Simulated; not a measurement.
Method: DFT PBE, scalar-relativistic, plane waves, PAW. All cells share a 420 eV cutoff and Γ-centred k meshes spaced at most about 0.3 Å⁻¹ (about 0.25 or finer for metals, 2π included). No spin polarisation.

All energies are static (0 K, no zero-point motion).

Two forms of YAlC₄N₄ were relaxed alike.

1.

```
Y Al C N
1.0
     3.46914   -3.42784    0.00000
     3.46914    3.42784    0.00000
    -2.86223    0.00000    7.41026
Y Al C N
1 1 4 4
Direct
  0.63289 0.63289 0.56964
  0.95983 0.95983 0.99040
  0.81053 0.20930 0.18620
  0.15837 0.77966 0.80498
  0.77966 0.15837 0.80498
  0.20930 0.81053 0.18620
  0.75602 0.34113 0.31745
  0.19444 0.65695 0.66137
  0.65695 0.19444 0.66137
  0.34113 0.75602 0.31745
```

2.

```
Y Al C N
1.0
     3.78873   -3.89437    0.00000
     3.78873    3.89437    0.00000
     0.00000    0.00000    7.62527
Y Al C N
1 1 4 4
Direct
  0.50000 0.50000 0.50000
  0.00000 0.00000 0.00000
  0.17941 0.82059 0.81597
  0.82059 0.17941 0.18403
  0.17941 0.82059 0.18403
  0.82059 0.17941 0.81597
  0.28620 0.71380 0.70558
  0.71380 0.28620 0.29442
  0.28620 0.71380 0.29442
  0.71380 0.28620 0.70558
```

Question: Which is lower in energy, and by how much?

Answer: Cell 1 is lower, by 122 meV/atom. Cell 1 has space group Cm (No. 8), 17.6 Å³/atom and a gap of 0.41 eV on its mesh; cell 2 has space group Cmmm (No. 65), 22.5 Å³/atom and no gap. The shortest distance is 1.17 Å (C–N) in cell 1 and 1.18 Å (C–N) in cell 2. In cell 1, Y has 4 N at 2.35–2.42 Å, 2 N at 2.64 Å, 2 C at 2.73 Å, 1 Al at 3.29 Å and 2 C at 3.29 Å; Al is surrounded by 4 C at 1.98–2.00 Å, 4 N at 3.14–3.16 Å and 1 Y at 3.29 Å; C on its first site is surrounded by 1 N at 1.17 Å and 1 Al at 2.00 Å; N on its first site has 1 C at 1.17 Å and 1 Y at 2.35 Å; 2 more sites not described. In cell 2, around Y lie 4 N at 2.29 Å; around Al lie 4 C at 1.98 Å; around C lie 1 N at 1.18 Å and 1 Al at 1.98 Å; N has 1 C at 1.18 Å and 1 Y at 2.29 Å. Origin: cell 1, invented, then shaken at random and relaxed again; cell 2, invented. Shaken at random and relaxed again, cell 2 falls into cell 1, 122 meV/atom lower, so it is a saddle point or a shallow minimum.

Weakly bound directions are ill-defined at this level, which has no dispersion term (Cmmm), and this can change margins and order among such cells. Kohn–Sham gaps at this level usually fall short of measured ones. Cells without such a test can be saddle points.
